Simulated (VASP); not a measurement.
# Zr: electric field gradients, by functional and GGA

Zr, P6_3/mmc (no. 194), 2 atoms in the cell.

| Functional | GGA | LASPH | Vzz of Zr (V/Å²) |
|---|---|---|---|
| LDA | CA | T | 42.22 |
| PBE | PE | T | 43.00 |
| PBEsol | PS | T | 42.80 |
| RPBE | RP | T | 43.31 |
| r2SCAN | default | T | 46.06 |
| SCAN | default | T | 46.54 |
| TPSS | default | T | 43.77 |
| PBE | PE | F | 42.70 |

## Input of the first row

INCAR:
```
GGA = CA ; PREC = Accurate
ENCUT = 350 ; EDIFF = 1E-7
LREAL = F ; LASPH = T
ALGO = Normal ; NELM = 120
LWAVE = F ; LCHARG = F
ISMEAR = 1 ; SIGMA = 0.1
KPAR = 2 ; LEFG = T
QUAD_EFG = -176
```

KPOINTS:
```
k-points
0
Gamma
  15 15 9
```

POSCAR:
```
Zr
1.0
    3.2320000000      0.0000000000      0.0000000000
   -1.6160000000      2.7989941050      0.0000000000
    0.0000000000      0.0000000000      5.1470000000
Zr
2
Direct
    0.6666666667      0.3333333333      0.7500000000
    0.3333333333      0.6666666667      0.2500000000
```

Commands:
```
cat potpaw_LDA.64/Zr_sv/POTCAR > POTCAR
mpirun -np 2 vasp_std > vasp.out
```

Changes of the last row against the first:
```
- GGA = CA
- LASPH = True
+ GGA = PE
+ LASPH = False
- cat potpaw_LDA.64/Zr_sv/POTCAR > POTCAR
+ cat potpaw_PBE.64/Zr_sv/POTCAR > POTCAR
```

VASP 6.6.1 took 17 s on 2 cores (Intel Xeon Platinum 8259CL @ 2.50GHz (Skylake/Cascade Lake)), a shared host.
